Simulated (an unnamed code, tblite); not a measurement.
SbP: GFN2-xTB, run from Python

These are simulated results from tblite 0.8.0, not measurements. The cell was built from a prototype and was relaxed with r2SCAN in plane waves (unnamed code). It may be hypothetical. It is a single sheet, repeated along a and b, with vacuum along c. All runs are without spin polarisation.

The sheet's in-plane cell has a = 3.715 Å, b = 3.715 Å (γ = 120.0°), and its outermost atoms lie 1.41 Å apart along the normal. Around P lie 3 Sb at 2.57 Å; around Sb lie 3 P at 2.57 Å.

tblite solves periodic systems at the zone centre alone, so the script builds a cluster of 3×3×1 conventional cells (18 atoms), which folds in a coarse mesh of k points.

Input script:

```python
import json
from ase import Atoms
from ase.build import make_supercell
from ase.units import Bohr, GPa, Hartree
from tblite.interface import Calculator

atoms = Atoms(['P', 'Sb'],
              cell=[[3.714618, 0.0, -0.0], [-1.857309, 3.216954, 0.0], [-0.0, 0.0, 26.489717]],
              scaled_positions=[[0.333333, 0.666667, 0.319562], [0.666667, 0.333333, 0.372966]],
              pbc=True)
cluster = make_supercell(atoms, [[3, 0, 0], [0, 3, 0], [0, 0, 1]])
calc = Calculator('GFN2-xTB', cluster.numbers, cluster.positions / Bohr, lattice=cluster.cell[:] / Bohr, periodic=cluster.pbc)
calc.set('temperature', 0.02 / Hartree)
calc.set('max-iter', 150)
res = calc.singlepoint()
levels = res.get('orbital-energies') * Hartree
nv = round(res.get('orbital-occupations').sum() / 2)
cells = len(cluster) // len(atoms)
out = {'energy_per_cell': res.get('energy') * Hartree / cells, 'homo': levels[nv - 1], 'lumo': levels[nv],
       'stress': (-res.get('virial') * Hartree / cluster.get_volume() / GPa).tolist(), 'charges': res.get('charges')[:len(atoms)].tolist(), 'electrons': 2 * nv / cells}
json.dump(out, open('results.json', 'w'))
for key, value in out.items():
    print(key, value)
```

Command: `python run.py`.

What it printed:

```
------------------------------------------------------------
  cycle        total energy    energy error   density error
------------------------------------------------------------
      1     -39.45623260692  -3.9502671E+01   7.7376474E-01
      2     -28.22378469989   1.1232448E+01   1.1926088E+00
      3     -40.97090629381  -1.2747122E+01   5.5044898E-01
      4     -42.88262456908  -1.9117183E+00   4.5524689E-01
      5     -43.13553238175  -2.5290781E-01   2.7766243E-01
      6     -43.18348348003  -4.7951098E-02   2.4365036E-01
      7     -43.18972760213  -6.2441221E-03   1.8240039E-01
      8     -43.19044569729  -7.1809516E-04   8.3917049E-02
      9     -43.19081617996  -3.7048267E-04   4.4118124E-02
     10     -43.19099501352  -1.7883356E-04   3.4624563E-02
     11     -43.19090878036   8.6233161E-05   4.1699095E-02
     12     -43.19102960204  -1.2082167E-04   3.2469805E-02
     13     -43.19106662426  -3.7022225E-05   2.5244949E-02
     14     -43.19109125389  -2.4629627E-05   1.9685522E-02
     15     -43.19110850565  -1.7251765E-05   1.0207578E-02
     16     -43.19111583521  -7.3295604E-06   6.6060080E-03
     17     -43.19112066753  -4.8323202E-06   1.5344765E-03
     18     -43.19112061188   5.5654908E-08   1.5507887E-03
     19     -43.19112084436  -2.3248300E-07   1.5466262E-03
     20     -43.19112127654  -4.3217934E-07   2.2069322E-04
     21     -43.19112127877  -2.2316655E-09   1.5641020E-04
     22     -43.19112127791   8.6541263E-10   2.0009868E-04
     23     -43.19112127543   2.4727811E-09   7.8380820E-05
     24     -43.19112127412   1.3112356E-09   8.6591713E-05
     25     -43.19112127355   5.7314509E-10   8.7095733E-05
     26     -43.19112126841   5.1412528E-09   1.2258178E-04
     27     -43.19112127766  -9.2527799E-09   1.0605116E-04
     28     -43.19112127863  -9.6331121E-10   1.0384955E-04
     29     -43.19112127886  -2.3300117E-10   8.4962473E-05
     30     -43.19112127764   1.2221051E-09   9.9764380E-05
     31     -43.19112127805  -4.1381298E-10   9.0086580E-05
     32     -43.19112127758   4.6971138E-10   1.0027865E-04
     33     -43.19112128005  -2.4652849E-09   2.3956939E-05
     34     -43.19112128014  -9.5823793E-11   2.1109223E-05
     35     -43.19112128046  -3.2209613E-10   1.1099878E-05
------------------------------------------------------------

energy_per_cell -130.5878082208836
homo -10.045226307225336
lumo -8.994528818036192
stress [[-0.6826729219140901, 9.97430474051163e-06, -1.7600945088070308e-05], [9.974304740509963e-06, -0.6826632999698172, 9.627796531995704e-06], [-1.76009450880839e-05, 9.627796531983439e-06, -0.4862954984982883]]
charges [-0.18597756890226994, 0.1859773469766981]
electrons 10.0
```

The cycle table is in hartree for the whole cluster, and the lines after it are in eV (the energy for one cell). The printed stress is in GPa and positive in compression, and the pressure is its mean diagonal, here averaged over the vacuum too.

GFN2-xTB gives a gap of 1.05 eV. On the same cell, plane-wave PBE (unnamed code, 12×12×1 k points and the special points) gives a gap of 1.79 eV and r2SCAN a gap of 2.07 eV; on shared hosts these took about 14 and 32 core-seconds on the 2-atom cell. Spin-orbit coupling, left out in all these runs, can cut or reorder the gap by tenths of an eV, up to about 1 eV with Pb or Bi. xTB was fitted to molecules, so gaps, charges and pressures of solids can be far off, and the gap also depends on the size of the cluster.

xTB was fitted mostly to molecules, and a small cluster samples few k points, so gaps, pressures and kinks along a curve can be far from a solid's.

Spin-orbit coupling is left out, which matters wherever the heavy atoms make up the band edges.
